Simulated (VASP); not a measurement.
Crystal: InGaAs2.

```
In Ga As
1.0
     0.00000   -2.93884   -2.93884
    -2.93884    0.00000   -2.93884
     2.94925    2.94925   -5.88809
In Ga As
1 1 2
Direct
  0.49933 0.49933 0.50201
  0.00006 0.00006 0.99981
  0.88024 0.88024 0.35927
  0.37037 0.37037 0.88890
```

The cell comes from a database or a generator and needn't be the stable form of this composition.

Program: VASP 6.6.1. Alike in all runs: task band structure; potentials or basis VASP PAW PBE potentials, release 64 (In_d, Ga_d, As); cell as given; cutoff (eV) 520; smearing gaussian 0.02 eV. Hardware: 4 MPI ranks on Intel(R) Xeon(R) 6975P-C (Granite Rapids) (shared host).

**Question.** Order these runs on this cell by their wall time, lowest first.
A. level HSE06; spin off; k mesh 6 × 6 × 6; grid for exact exchange (PRECFOCK) Fast; screening parameter 0.2 1/A
B. level PBEsol; spin non-collinear, zero start, SOC; k mesh 9 × 9 × 9
C. level PBEsol; spin off; k mesh 9 × 9 × 9

**Answer.** C (53 s), B (490 s), A (9400 s).
